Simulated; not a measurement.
These are results of DFT PBE, scalar-relativistic, plane waves, PAW, and for the lanthanide a 4f-in-core norm-conserving potential, in the program, not measurements. Cutoff 630 eV, Γ-centred meshes of about 0.25 Å⁻¹ or finer for metals and 0.3 Å⁻¹ for insulators (2π included), Gaussian smearing. No spin polarisation.

Relaxed structures of DyAs4Os, with energies over the first row. Coordination counts As atoms around Dy and Os (those within 1.25 times the shortest such distance or 1.15 times the sum of covalent radii).

| # | form | sites | V (Å³/atom) | coordination | ΔE (meV/atom) |
| --- | --- | --- | --- | --- | --- |
| 1 | P4/mmm | Dy 1a; As 4i; Os 1d | 21.1 | Dy 8, Os 8 | 0 |
| 2 | Cmmm | Dy 2a; As 8m; Os 2d | 21.2 | Dy 8, Os 8 | 102 |

A further structure, relaxed alike:

```cif
data_structure
_symmetry_space_group_name_H-M 'I4/mmm'
_symmetry_Int_Tables_number 139
_cell_length_a 4.7424
_cell_length_b 4.7424
_cell_length_c 10.9587
_cell_angle_alpha 90.000
_cell_angle_beta 90.000
_cell_angle_gamma 90.000
_cell_volume 246.46
loop_
_atom_site_label
_atom_site_type_symbol
_atom_site_symmetry_multiplicity
_atom_site_Wyckoff_symbol
_atom_site_fract_x
_atom_site_fract_y
_atom_site_fract_z
_atom_site_occupancy
Dy1 Dy 2 b 0.50000 0.50000 0.00000 1
As1 As 8 g 0.00000 0.50000 0.36523 1
Os1 Os 2 a 0.00000 0.00000 0.00000 1
```

Question: Where does it fall in the ranking, and at what energy?

Answer: It is the highest, 215 meV/atom above row 1, with space group I4/mmm (No. 139) and 20.5 Å³/atom. Counting As atoms around Dy and Os, this cell and row 1 both have Dy 8, Os 8. This cell holds As–As pairs (shortest 2.53 Å); in row 1 the shortest As–As distance is 2.89 Å, near bonding range too. Around Dy lie 8 As at 2.79 Å and 4 Os at 3.35 Å; around As lie 1 As at 2.53 Å, 2 Dy at 2.79 Å, 2 Os at 2.79 Å and 1 As at 2.95 Å; around Os lie 8 As at 2.79 Å and 4 Dy at 3.35 Å.

These runs have no spin–orbit coupling, which can matter for Os. Trial moments fell under 0.15 μB along the way in P4/mmm, Cmmm and I4/mmm; another start might hold them. Cells relaxed within their symmetry can be saddle points.

The lanthanide is trivalent by construction, without f bands, f moments or other valences.

Wall time of the runs, where recorded: PBE single point (3 runs, 6 atoms), 29 to 55 s each on one thread; PBE cell relaxation (3 runs, 6 atoms), 2.2 to 6 min each on one thread; PBE phonon run, 13 min on 3 threads. They ran on Arm Neoverse V2. Launch command of the longest: `dft run input.yaml --threads 3 --pin off --max-ram 8448MiB --backend cpu --events-out ev --progress --plain --runs-dir out`. The times give a sense of scale, and aren't a controlled comparison. The hosts were shared, so the times are rough. The program was a development build.
